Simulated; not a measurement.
Input

```yaml
crystal:
  lattice:
    - [14.0, 0.0, 0.0]
    - [0.0, 14.4, 0.0]
    - [0.0, 0.0, 14.8]
  atoms:
    - { symbol: Ta, position: [0.5, 0.5, 0.5], spin: 3.0 }
  symmetry: { detect: false, time_reversal: true }
hamiltonian:
  xc: r2scan
  pseudopotentials:
    kind: paw
    paw:
      Ta: "pseudopotentials/Ta.paw"
basis:
  ecutwfc: 500
  fft_grid_basis: typed
kpoints:
  mp_grid: { grid: [1, 1, 1], shift: [0, 0, 0] }
magnetization:
  spin_polarized: true
scf:
  occupations: { method: fermi_dirac, width: 0.01 }
```

and its output:

```
Engine: dft, aarch64-unknown-linux-gnu
Pseudopotentials: kind: paw
Pseudopotential: Ta, paw, valence charge 13, recommended cutoff 500 eV (meta_gga) 
Functional definition: r2SCAN
  parameter k0 = 0.174
  parameter k1 = 0.065
  parameter a1 = 4.9479
  exchange = r2scan_x(k0 = k0, k1 = k1, a1 = a1)
  correlation = r2scan_c
Crystal: 1 atoms, lattice volume = 2983.680 Å³
Basis set: ecut = 500 eV, 75747 PW (Γ), exchange–correlation on 432×432×432 points (64 copies of the dense FFT grid, shifted against one another)
Bands: 12, of which v1, the nominal top of the filled ones, is band 7 counted from 1 (6 counted from 0)
Symmetry: 1 space group operations
k-points: 1
Non-local potential: Ta, projectors of the file, l = 0: 3, l = 1: 2, l = 2: 2, l = 3: 1
PAW form: soft (Blöchl's): semilocal exchange-correlation on the pseudo side does not see the compensation charge
PAW frozen core: Ta, regenerated for the run's functional (the file was generated under x = pbe(κ = 0.804, μ = 0.2195149727645171), c = pbe(β = 0.06672455060314922))
PAW one-centre angular grid: Ta, 590 points (default); XC on 160 Gauss nodes
Initial density: superposition of atomic densities (neutral atoms: chi_scale 0, normalization atom)
Starting moments: Σ|m| = 3 μB on 1 of 1 site
Initial wavefunctions: pseudopotential atomic-orbital guess
Functional: x = r2scan, c = r2scan; τ floored in thin density (d = 2e-4 eV/Å³)
iter 1 solved again at ethr=1.28e-3 eV; its pass at ethr=3.10e-3 eV (dr2=1.67e-1 eV) is discarded
SCF iter   1: F=—  HF=-9935.445839 eV  |F-HF|=—  |Δ(HF+E_count)|=         —  Δρ=5.64e-3 (↑5.64e-3 ↓5.02e-4)  dr2=3.19e-1  dr2_τ=1.77e-2  dr2_m=2.21e-1  M=3.000 μB ∫|m|=3.014 μB  β_m=1.00  ethr=1.28e-3  ⟨swp⟩=2.0  Hψ=203  notcnv=0
Mixer restart at iter 1: flushing history
spin=Collinear: Resta preconditioning applied to the charge; magnetization (m = ρ↑ − ρ↓) channel mixes plain (no charge-response kernel on spin).
SCF iter   2: F=—  HF=-9936.263167 eV  |F-HF|=—  |Δ(HF+E_count)|=   8.17e-1  Δρ=2.67e-3 (↑2.67e-3 ↓1.67e-3)  dr2=1.95e-1  dr2_τ=1.94e-3  dr2_m=7.30e-3  M=3.000 μB ∫|m|=3.047 μB  β_m=1.00  ethr=1.28e-3  ⟨swp⟩=3.0  Hψ=57  notcnv=0  κ⁻¹=1.0e0(r=1)
SCF iter   3: F=—  HF=-9936.447781 eV  |F-HF|=—  |Δ(HF+E_count)|=         —  Δρ=1.42e-3 (↑1.01e-3 ↓1.42e-3)  dr2=6.00e-2  dr2_τ=5.93e-4  dr2_m=1.38e-3  M=3.000 μB ∫|m|=3.062 μB  β_m=1.00  ethr=1.28e-3  ⟨swp⟩=3.0  Hψ=51  notcnv=0  κ⁻¹=1.0e0(r=1)
SCF iter   4: F=—  HF=-9936.361264 eV  |F-HF|=—  |Δ(HF+E_count)|=   8.65e-2  Δρ=2.13e-4 (↑2.13e-4 ↓1.46e-4)  dr2=2.62e-3  dr2_τ=1.07e-4  dr2_m=6.30e-4  M=3.000 μB ∫|m|=3.059 μB  β_m=1.00  ethr=3.85e-4  ⟨swp⟩=3.0  Hψ=52  notcnv=0  κ⁻¹=1.0e0(r=1)
SCF iter   5: F=—  HF=-9936.362281 eV  |F-HF|=—  |Δ(HF+E_count)|=   1.02e-3  Δρ=7.39e-5 (↑6.61e-5 ↓7.39e-5)  dr2=9.43e-4  dr2_τ=7.79e-6  dr2_m=3.33e-6  M=3.000 μB ∫|m|=3.058 μB  β_m=1.00  ethr=2.02e-5  ⟨swp⟩=4.5  Hψ=59  notcnv=0  κ⁻¹=5.1e-3(r=2)
SCF iter   6: F=—  HF=-9936.362428 eV  |F-HF|=—  |Δ(HF+E_count)|=   1.47e-4  Δρ=3.11e-5 (↑1.75e-5 ↓3.11e-5)  dr2=5.76e-5  dr2_τ=2.69e-6  dr2_m=3.89e-6  M=3.000 μB ∫|m|=3.058 μB  β_m=1.00  ethr=7.25e-6  ⟨swp⟩=5.0  Hψ=62  notcnv=0  κ⁻¹=9.7e-4(r=3)
SCF iter   7: F=—  HF=-9936.362536 eV  |F-HF|=—  |Δ(HF+E_count)|=   1.08e-4  Δρ=1.31e-5 (↑1.23e-5 ↓1.31e-5)  dr2=1.44e-5  dr2_τ=2.55e-7  dr2_m=2.78e-8  M=3.000 μB ∫|m|=3.058 μB  β_m=1.00  ethr=4.43e-7  ⟨swp⟩=2.5  Hψ=44  notcnv=0  κ⁻¹=2.1e-5(r=4)
SCF iter   8: F=—  HF=-9936.362570 eV  |F-HF|=—  |Δ(HF+E_count)|=   3.37e-5  Δρ=6.82e-6 (↑6.82e-6 ↓2.31e-6)  dr2=9.94e-7  dr2_τ=3.12e-8  dr2_m=3.37e-7  M=3.000 μB ∫|m|=3.057 μB  β_m=1.00  ethr=1.11e-7  ⟨swp⟩=3.0  Hψ=55  notcnv=0  κ⁻¹=4.1e-6(r=5)
SCF iter   9: F=—  HF=-9936.362570 eV  |F-HF|=—  |Δ(HF+E_count)|=   3.02e-7  Δρ=2.29e-6 (↑2.24e-6 ↓2.29e-6)  dr2=2.05e-7  dr2_τ=2.96e-9  dr2_m=1.33e-9  M=3.000 μB ∫|m|=3.057 μB  β_m=1.00  ethr=7.65e-9  ⟨swp⟩=3.0  Hψ=51  notcnv=0  κ⁻¹=2.7e-7(r=6)
SCF iter  10: F=—  HF=-9936.362571 eV  |F-HF|=—  |Δ(HF+E_count)|=   1.13e-6  Δρ=7.09e-7 (↑7.09e-7 ↓5.80e-7)  dr2=1.92e-8  dr2_τ=2.99e-10  dr2_m=1.63e-9  M=3.000 μB ∫|m|=3.057 μB  β_m=1.00  ethr=1.57e-9  ⟨swp⟩=2.5  Hψ=48  notcnv=0  κ⁻¹=5.2e-8(r=7)
SCF iter  11: F=-9936.362570 eV  HF=-9936.362570 eV  |F-HF|=1.39e-8  |Δ(HF+E_count)|=   9.29e-7  Δρ=2.09e-7 (↑2.09e-7 ↓1.76e-7)  dr2=2.21e-9  dr2_τ=2.69e-11  dr2_m=5.00e-11  M=3.000 μB ∫|m|=3.057 μB  ethr=1.48e-10  ⟨swp⟩=1.0  Hψ=84  notcnv=0
SCF 1 converged in 11 iterations: F = -9936.362570 eV  dr2 = 2.21e-9
iteration 11: the least curvature of the free energy that was read at this close is 0.001 (0.095 in the run's own bands): near zero (its residual is 0.008), and the free energy falls along no way that was tried (none was if the reading's last walks met no value under 0.05); the search beside this close for states that part from it by one flipped spin was left: the run had been asked to end. To have that search made, resume the run if its error leaves work to a resume, else run the deck again in a fresh run directory
this state was not tested for a lower state beside it, because the mixer in use, unlike msr1, does not test its closes by its own steps (another_mixer; see scf.mixing.algorithm and scf.lower_state_search)
SCF converged after 11 iterations
Magnetization: 3.0000 μB (8.0000 up, 5.0000 down)
Absolute magnetization: 3.0596 μB (∫|ρ↑−ρ↓|, with the PAW one-centre terms)
Spin contamination: 0.0219 ħ² per cell (⟨S²⟩ above its minimum at these occupations)
Per-site moments (μB) at R_I (Å): [(3.000054942772778, 5.775)]
Free energy (F): -9936.362570 eV
Harris-Foulkes:  -9936.362570 eV  (|F-HF|=1.39e-8)
Internal energy: -9936.362570 eV  (E = F + TS)
E sigma→0 (E₀):  -9936.362570 eV
Fermi energy:    -3.877899 eV
--- Per-component energies (eV) ---
  E_band       = -412.786376
  E_kinetic    = 359.483169
  E_local      = -2435.161161  (includes V_loc(G=0)·N_el)
  E_nonlocal   = 15.906692
  E_hartree    = 983.259522
  E_xc         = -197.924017
  E_vxc        = -214.653239  (∫ρ·V_xc dr)
  E_paw        = -8421.551257  (= ΣΔE_a)
  E_vpaw       = -117.276844  (= ΣTr[D̂ρ^β])
  E_aug_tail   = 0.000081  (compensation charges beyond the density's cutoff)
  E_vtau       = 12.395909  (kinetic-family band-sum trace: ∫τ·v_τ [+ j·A + Jᵃ·Aᵃ] dr)
  E_ewald      = -239.619320
  E_core_change = -0.756280  (= ΣΔE_core)
  E_smearing   = -0.000000  (= −TS)
  E_closure    = -0.000000  (closes the sum)
  Σ components = -9936.362570   (vs F -9936.362570, Δ=0.00e0)
--- Band table (eV) ---
  k-point 0 ↑: bands = ["-74.7375", "-40.8044", "-40.8044", "-40.8043", "-5.8367", "-4.6609", "-4.6609", "-4.6608", "-3.1865", "-3.1864", "-1.1502", "-1.1495"]
  k-point 0 ↓: bands = ["-73.6861", "-39.1893", "-39.1893", "-39.1893", "-4.5624", "-2.3769", "-2.3767", "-1.5668", "-1.5667", "-1.5667", "-0.7808", "-0.7800"]
Error: SIGTERM received: cancelled ahead of the end of the searches for a lower state and the checks behind the self-consistent cycle: the result that stood is reported, with what was made of it, and may lie above the state on which the run would have ended. A resume of goes on from the state saved last, or from a result that was left at `state.next`, and makes the searches and checks that nothing else bars: give the resume the same folder of runs
Name the folder of runs with --runs-dir
```

The calculation hadn't finished when its time ran out.

Time and hardware: the run behind this was stopped at its time limit after 19 min of wall time on 4 threads of Arm Neoverse V1, with a peak memory of 5.7 GiB. Command: `dft run input.yaml --threads 4 --pin off --max-ram 10240MiB --backend cpu --events-out ev --progress --plain --runs-dir out`. The host was shared, so the time is rough. The program was a development build.
